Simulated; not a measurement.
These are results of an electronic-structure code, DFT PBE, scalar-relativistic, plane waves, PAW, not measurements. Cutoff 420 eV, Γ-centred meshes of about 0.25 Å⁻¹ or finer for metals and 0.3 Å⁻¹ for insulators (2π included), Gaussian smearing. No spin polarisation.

These relaxed cells of Li2Rh3 both derive from the bcc lattice, more or less distorted, and differ in how Li and Rh are arranged on its sites.

Cell 1.

```
Li Rh
1.0
     2.08694    1.20490    4.24503
    -2.08694    1.20490    4.24503
     0.00000   -2.40979    4.24503
Li Rh
2 3
Direct
  0.09566 0.09566 0.09566
  0.90434 0.90434 0.90434
  0.50000 0.50000 0.50000
  0.29359 0.29359 0.29359
  0.70641 0.70641 0.70641
```

Cell 2.

```
Li Rh
1.0
    -1.30199    2.12097    6.29296
     1.30199   -2.12097    6.29296
     1.30199    2.12097   -6.29296
Li Rh
2 3
Direct
  0.70219 0.20219 0.50000
  0.29781 0.79781 0.50000
  0.50000 0.50000 0.00000
  0.09864 0.09864 0.00000
  0.90136 0.90136 0.00000
```

Task: Which ordering is lower in energy, and by how much?

Result: Cell 1 (R-3m) is lower; cell 2 (Immm) lies 89 meV/atom higher. Cell 1, 12.8 Å³/atom, no gap on its mesh: Li has 1 Li at 2.44 Å, 7 Rh at 2.51–2.57 Å, 3 Rh at 2.96 Å and 3 Li at 3.01 Å; Rh on a site of symmetry -3m is surrounded by 6 Li at 2.57 Å, 2 Rh at 2.63 Å and 6 Rh at 2.90 Å; Rh on a site of symmetry 3m is surrounded by 4 Li at 2.51–2.52 Å, 4 Rh at 2.61–2.63 Å, 3 Rh at 2.90 Å and 3 Li at 2.96 Å. Cell 2, 13.9 Å³/atom, no gap on its mesh: Li has 2 Rh at 2.49 Å, 2 Li at 2.60 Å, 4 Li at 2.76 Å and 4 Rh at 2.82–2.86 Å; Rh on a site of symmetry mmm is surrounded by 2 Rh at 2.60 Å, 8 Rh at 2.78 Å and 4 Li at 2.86 Å; Rh on a site of symmetry mm2 has 3 Rh at 2.48–2.60 Å, 2 Li at 2.49 Å, 4 Rh at 2.78 Å and 2 Li at 2.82 Å. Another cell of the search lies lower still, by 22 meV/atom.

Trial moments fell under 0.15 μB along the way in R-3m and Immm; another start might hold them. Cells relaxed within their symmetry can be saddle points. Other orderings may lie lower.

Wall times with 5 atoms in the input, where recorded: PBE single point (2 runs), 17 to 68 s each; PBE cell relaxation (3 runs), 66 s to 4.9 min each. They ran on one thread of Arm Neoverse V1. Launch command: `dft run input.yaml --threads 1 --pin off --max-ram 2560MiB --backend cpu --events-out ev --progress --plain --runs-dir out`. This isn't a like-for-like benchmark. The hosts were shared, so the times are rough. The program was a development build.
